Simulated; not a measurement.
Eigenvalues along a path: TiSe

```
CELL_PARAMETERS angstrom
3.41862 0.00000 0.00000
-1.70931 2.96061 0.00000
0.00000 0.00000 6.81612
ATOMIC_POSITIONS crystal
Ti 0.00000 0.00000 0.00000
Ti 0.00000 0.00000 0.50000
Se 0.33333 0.66667 0.25000
Se 0.66667 0.33333 0.75000
```

The cell comes from a relaxation on PAW files under the same functional, begun from a database entry that needn't be the ground state.

Level of theory: DFT with PBE, scalar-relativistic, in the program; a Γ-centred 12×12×6 k mesh, Fermi–Dirac smearing of 0.05 eV, no spin polarisation. LAPW: all electrons, basis error target 0.5 meV/atom.

Path points, in fractions of the reciprocal vectors: Γ (0.000, 0.000, 0.000), M (0.500, 0.000, 0.000), K (0.333, 0.333, 0.000), A (0.000, 0.000, 0.500), L (0.500, 0.000, 0.500), H (0.333, 0.333, 0.500). Levels in eV from the Fermi level; bands 27 to 42, counted from the lowest band of the run. The gap is zero, the pressure -0.01 GPa.

```
# k(1/Å) point b27 b28 b29 b30 b31 b32 b33 b34 b35 b36 b37 b38 b39 b40 b41 b42
0.000 Γ -15.68 -14.65 -7.52 -3.21 -3.21 -3.06 -1.96 -0.96 -0.96 -0.20 -0.20 0.01 0.01 1.04 1.04 1.32
0.152 - -15.62 -14.62 -7.44 -3.38 -3.22 -3.19 -2.03 -1.48 -1.26 -0.14 -0.11 0.18 0.32 1.02 1.08 1.34
0.303 - -15.43 -14.54 -7.19 -3.85 -3.51 -3.26 -2.94 -1.74 -1.64 0.00 0.03 0.33 0.80 0.99 1.28 1.41
0.455 - -15.15 -14.41 -6.79 -4.50 -4.15 -3.88 -3.35 -2.14 -1.55 -0.07 0.28 0.48 0.96 1.16 1.44 1.81
0.606 - -14.79 -14.25 -6.30 -5.44 -5.00 -4.22 -3.51 -2.40 -1.53 -0.29 0.50 0.77 1.03 1.37 1.54 2.07
0.758 - -14.43 -14.09 -6.39 -5.79 -5.54 -4.48 -3.69 -2.55 -1.62 -0.55 0.57 1.23 1.27 1.46 1.63 1.97
0.910 - -14.18 -13.93 -7.06 -5.89 -5.39 -4.62 -3.82 -2.62 -1.73 -0.78 0.56 1.51 1.54 1.66 1.70 2.08
1.061 M -14.10 -13.86 -7.30 -6.01 -5.25 -4.66 -3.87 -2.64 -1.78 -0.89 0.56 1.53 1.65 1.73 1.75 2.32
1.149 - -14.08 -13.85 -7.27 -6.01 -5.23 -4.67 -3.91 -2.95 -1.52 -0.86 0.55 1.49 1.65 1.73 1.74 2.34
1.236 - -14.05 -13.84 -7.20 -5.99 -5.18 -4.69 -4.02 -3.51 -1.09 -0.80 0.50 1.37 1.67 1.69 1.72 2.41
1.324 - -14.00 -13.83 -7.07 -5.96 -5.11 -4.72 -4.19 -4.11 -0.69 -0.68 0.42 1.21 1.61 1.71 1.74 2.49
1.411 - -13.94 -13.82 -6.90 -5.93 -5.02 -4.75 -4.69 -4.38 -0.55 -0.30 0.30 1.04 1.47 1.69 1.87 2.57
1.499 - -13.88 -13.80 -6.69 -5.90 -5.23 -4.93 -4.79 -4.55 -0.40 0.07 0.16 0.88 1.30 1.66 2.07 2.63
1.586 - -13.83 -13.80 -6.46 -5.88 -5.66 -4.86 -4.81 -4.67 -0.24 0.02 0.41 0.76 1.10 1.64 2.31 2.63
1.674 K -13.80 -13.80 -6.31 -5.88 -5.88 -4.83 -4.83 -4.71 -0.11 -0.11 0.66 0.66 0.94 1.63 2.58 2.58
1.849 - -13.87 -13.85 -6.51 -5.86 -5.37 -4.96 -4.80 -4.56 -0.28 0.07 0.26 0.58 1.41 1.66 2.05 2.53
2.024 - -14.14 -13.97 -6.31 -5.68 -5.37 -4.66 -4.65 -4.17 -0.33 -0.30 0.23 0.63 1.49 1.72 1.75 2.34
2.199 - -14.55 -14.15 -5.96 -5.62 -5.27 -4.41 -3.98 -3.61 -0.82 -0.25 0.43 0.77 1.04 1.53 1.63 2.42
2.374 - -14.98 -14.34 -6.57 -4.67 -4.58 -4.05 -3.47 -2.93 -1.24 -0.11 0.41 0.84 0.87 1.06 1.52 2.13
2.549 - -15.35 -14.50 -7.08 -4.00 -3.63 -3.46 -3.07 -2.15 -1.54 0.00 0.10 0.65 0.72 0.94 1.41 1.45
2.724 - -15.60 -14.61 -7.41 -3.44 -3.23 -3.23 -2.09 -1.54 -1.38 -0.12 -0.08 0.31 0.31 1.01 1.10 1.34
2.899 Γ -15.68 -14.65 -7.52 -3.21 -3.21 -3.06 -1.96 -0.96 -0.96 -0.20 -0.20 0.01 0.01 1.04 1.04 1.32
2.965 - -15.67 -14.67 -7.48 -3.22 -3.19 -3.19 -1.82 -1.08 -1.08 -0.08 -0.08 0.02 0.02 1.04 1.04 1.28
3.031 - -15.64 -14.71 -7.37 -3.59 -3.15 -3.15 -1.54 -1.32 -1.32 0.05 0.05 0.15 0.15 1.05 1.05 1.15
3.097 - -15.59 -14.79 -7.18 -4.03 -3.08 -3.08 -1.58 -1.58 -1.23 0.09 0.09 0.36 0.36 0.97 1.12 1.12
3.162 - -15.52 -14.88 -6.93 -4.50 -2.98 -2.98 -1.85 -1.85 -0.92 0.14 0.14 0.47 0.47 0.74 1.30 1.30
3.228 - -15.43 -14.99 -6.61 -4.97 -2.85 -2.85 -2.09 -2.09 -0.63 0.20 0.20 0.47 0.47 0.48 1.58 1.58
3.294 - -15.33 -15.10 -6.25 -5.42 -2.70 -2.70 -2.32 -2.32 -0.34 0.22 0.28 0.28 0.42 0.42 1.91 1.91
3.360 A -15.22 -15.22 -5.85 -5.85 -2.52 -2.52 -2.52 -2.52 -0.06 -0.06 0.35 0.35 0.35 0.35 2.25 2.25
3.512 - -15.17 -15.17 -5.82 -5.82 -2.78 -2.78 -2.56 -2.56 0.00 0.00 0.32 0.32 0.35 0.35 2.06 2.06
3.663 - -15.02 -15.02 -5.76 -5.76 -3.38 -3.38 -2.67 -2.67 -0.20 -0.20 0.37 0.37 0.52 0.52 1.82 1.82
3.815 - -14.80 -14.80 -5.73 -5.73 -4.06 -4.06 -2.85 -2.85 -0.58 -0.58 0.49 0.49 0.77 0.77 1.84 1.84
3.966 - -14.53 -14.53 -5.91 -5.91 -4.54 -4.54 -3.04 -3.04 -0.89 -0.89 0.73 0.73 0.95 0.95 2.09 2.09
4.118 - -14.26 -14.26 -6.33 -6.33 -4.70 -4.70 -3.21 -3.21 -1.08 -1.08 1.04 1.04 1.16 1.16 2.39 2.39
4.270 - -14.05 -14.05 -6.71 -6.71 -4.72 -4.72 -3.33 -3.33 -1.16 -1.16 1.38 1.38 1.40 1.40 2.19 2.19
4.421 L -13.98 -13.98 -6.86 -6.86 -4.72 -4.72 -3.37 -3.37 -1.18 -1.18 1.52 1.52 1.59 1.59 2.04 2.04
4.509 - -13.97 -13.97 -6.84 -6.84 -4.72 -4.72 -3.48 -3.48 -1.12 -1.12 1.45 1.45 1.65 1.65 1.96 1.96
4.596 - -13.95 -13.95 -6.77 -6.77 -4.72 -4.72 -3.77 -3.77 -0.99 -0.99 1.36 1.36 1.65 1.65 1.86 1.86
4.684 - -13.92 -13.92 -6.65 -6.65 -4.72 -4.72 -4.17 -4.17 -0.83 -0.83 1.31 1.31 1.52 1.52 1.84 1.84
4.771 - -13.88 -13.88 -6.50 -6.50 -4.73 -4.73 -4.60 -4.60 -0.68 -0.68 1.29 1.29 1.40 1.40 1.82 1.82
4.859 - -13.84 -13.84 -6.30 -6.30 -5.03 -5.03 -4.73 -4.73 -0.55 -0.55 1.27 1.27 1.36 1.36 1.76 1.76
4.946 - -13.81 -13.81 -6.08 -6.08 -5.40 -5.40 -4.74 -4.74 -0.47 -0.47 1.26 1.26 1.38 1.38 1.68 1.68
5.034 H -13.80 -13.80 -5.93 -5.93 -5.60 -5.60 -4.74 -4.74 -0.45 -0.45 1.27 1.27 1.40 1.40 1.63 1.63
5.209 - -13.86 -13.86 -6.19 -6.19 -5.13 -5.13 -4.72 -4.72 -0.51 -0.51 1.05 1.05 1.49 1.49 1.76 1.76
5.384 - -14.05 -14.05 -6.19 -6.19 -4.73 -4.73 -4.42 -4.42 -0.60 -0.60 0.67 0.67 1.58 1.58 1.85 1.85
5.559 - -14.35 -14.35 -5.94 -5.94 -4.62 -4.62 -3.77 -3.77 -0.58 -0.58 0.30 0.30 1.51 1.51 1.77 1.77
5.734 - -14.68 -14.68 -5.73 -5.73 -4.25 -4.25 -3.19 -3.19 -0.37 -0.37 0.05 0.05 1.21 1.21 1.69 1.69
5.909 - -14.96 -14.96 -5.74 -5.74 -3.56 -3.56 -2.79 -2.79 -0.08 -0.08 0.03 0.03 0.77 0.77 1.74 1.74
6.084 - -15.15 -15.15 -5.81 -5.81 -2.85 -2.85 -2.58 -2.58 0.02 0.02 0.26 0.26 0.40 0.40 2.01 2.01
6.259 A -15.22 -15.22 -5.85 -5.85 -2.52 -2.52 -2.52 -2.52 -0.06 -0.06 0.35 0.35 0.35 0.35 2.25 2.25
```

Cost: the run behind this (4 atoms in its input) took 54 s of wall time on one thread of Intel Xeon 6975P-C (Granite Rapids), with a peak memory of 0.76 GiB. The command was `dft run input.yaml --threads 1 --pin off --max-ram 3072MiB --backend cpu --events-out ev --progress --plain --runs-dir out`. The host was shared, so the time is rough. The program was a development build.
